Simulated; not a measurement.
Put In2Se3 in Pm-3m (No. 221): In on 1b and 1a; Se on 3c.

All numbers below come from an electronic-structure code, DFT PBE, scalar-relativistic, plane waves, PAW. Cutoff 420 eV, Γ-centred mesh, Gaussian smearing, no spin polarisation.

Formation energies are uncorrected and refer to the elements' standard structures at the same level.

Q: Which cell and coordinates does it relax to?

A:

Space group Pm-3m (No. 221). a = 5.357 Å, b = 5.357 Å, c = 5.357 Å, α = 90.00°, β = 90.00°, γ = 90.00°
```csv
atom,site,symmetry,x,y,z
In,1b,m-3m,0.5000,0.5000,0.5000
In,1a,m-3m,0.0000,0.0000,0.0000
Se,3c,4/mm.m,0.0000,0.5000,0.5000
```

Around In on its first site lie 6 Se at 2.68 Å; In on its second site has 12 Se at 3.79 Å (long against covalent radii, as for large ions); Se has 2 In at 2.68 Å, 4 In at 3.79 Å and 8 Se at 3.79 Å.

Q: And its energy and gap?

A: The formation energy is +0.11 eV/atom and the gap on the 8×8×8 mesh of the 5-atom cell is 0 eV (a metal). It can't be a ground state, since the elements alone are lower.

The last run used Gaussian smearing of 0.10 eV. The cell is a metal run without spin; a magnetic state may lie lower. The reference form of Se is held partly by dispersion forces, which this level lacks. Symmetry constrained the relaxation, so the result can be a saddle point. Another cell of In2Se3 relaxed alike, in P6/mmm, lies 27 meV/atom lower, so this cell isn't the stable form at this level.

Wall-clock times with 5 atoms in the input, where recorded: PBE single point, 2.5 s; PBE cell relaxation (3 runs), 8.2 to 95 s each. They ran on one thread of AMD EPYC 7R13 (Zen 3). Launch command: `dft run input.yaml --threads 1 --pin off --max-ram 2560MiB --backend cpu --events-out ev --progress --plain --runs-dir out`. This isn't a like-for-like benchmark. The hosts were shared with other jobs. The program was a development build.
